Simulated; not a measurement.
Here is an unrelaxed guess for Tb₂Cl₃.

```cif
data_structure
_symmetry_space_group_name_H-M 'P4mm'
_symmetry_Int_Tables_number 99
_cell_length_a 4.6074
_cell_length_b 4.6074
_cell_length_c 6.5786
_cell_angle_alpha 90.000
_cell_angle_beta 90.000
_cell_angle_gamma 90.000
_cell_volume 139.65
loop_
_atom_site_label
_atom_site_type_symbol
_atom_site_symmetry_multiplicity
_atom_site_Wyckoff_symbol
_atom_site_fract_x
_atom_site_fract_y
_atom_site_fract_z
_atom_site_occupancy
Tb1 Tb 1 b 0.50000 0.50000 0.53067 1
Tb2 Tb 1 b 0.50000 0.50000 0.10979 1
Cl1 Cl 2 c 0.50000 0.00000 0.04449 1
Cl2 Cl 1 a 0.00000 0.00000 0.27322 1
```

Method: DFT PBE, scalar-relativistic, plane waves, PAW, and for the lanthanide a 4f-in-core norm-conserving potential. Settings: cutoff 690 eV, Γ-centred mesh 4×4×4 on the computed 5-atom cell, Gaussian smearing of 0.10 eV; no spin polarisation.

The zero of energy is the elements' standard structures at the same level (Cl₂ as a molecule); no fitted shifts are applied.

Question: How far from equilibrium is it?

Answer: The pressure is 19.1 GPa (the mean over three directions, positive in compression), the largest force is 4.20 eV/Å, and the energy is −0.09 eV/atom against the elements. The shortest distance is 2.34 Å.

Question: How much does it gain on relaxing, and where does it end?

Answer: Relaxing gains about 1.2 eV/atom (the start's value is from the coarse mesh, so the gain is rough) in 17 ionic steps and ends at −1.28 eV/atom on the finer mesh. The symmetry stays P4mm (No. 99). At a tolerance of 0.15 Å it has P4/mmm, and so small a departure can be an unfinished slide or mesh noise. The volume per atom shrinks by 3.4 %, from 27.9 to 27.0 Å³. The shortest distance goes from 2.34 Å (Tb–Cl) to 2.78 Å (Tb–Cl). Conventional cell: a = 4.554 Å, c = 6.503 Å. Around Tb on its first site lie 4 Cl at 2.80 Å, 2 Tb at 3.23–3.27 Å and 4 Cl at 3.59 Å; Tb on its second site is surrounded by 4 Cl at 2.78 Å, 2 Tb at 3.23–3.27 Å and 4 Cl at 3.64 Å; Cl on a site of symmetry 2mm is surrounded by 4 Tb at 2.78–2.80 Å, 4 Cl at 3.22 Å and 4 Cl at 3.93–4.01 Å; 1 more site not described.

The last run used an 8×8×6 mesh (in the run's order of axes) for its 5-atom cell and Gaussian smearing of 0.10 eV. An odd number of valence electrons (the lanthanide is held trivalent, its 4f shell in the core) allows no gap without spin; another valence of the lanthanide, a larger cell or a magnetic state could open one. The relaxation can't lower the symmetry of the start. Symmetry constrained the relaxation, so the result can be a saddle point. Another cell of Tb2Cl3 relaxed alike, in I4/mmm, lies 0.38 eV/atom lower, so this cell isn't the stable form at this level.

The lanthanide is trivalent by construction, without f bands, f moments or other valences. The reference runs of the other elements, and any phases without the lanthanide, used 420 eV, which shifts energies against them by under 10 meV/atom. The lanthanide's reference is the lowest of its hcp, dhcp and fcc cells.

Wall time of the runs with 5 atoms in the input, where recorded: PBE single point, 17 s; PBE cell relaxation (3 runs), 2.8 to 11 min each. They ran on one thread of Intel Xeon at 2.7 GHz. Launch command: `dft run input.yaml --threads 1 --pin off --max-ram 2560MiB --backend cpu --events-out ev --progress --plain --runs-dir out`. Each time covers all that its run computed. The hosts were shared, so the times are rough. The program was a development build.
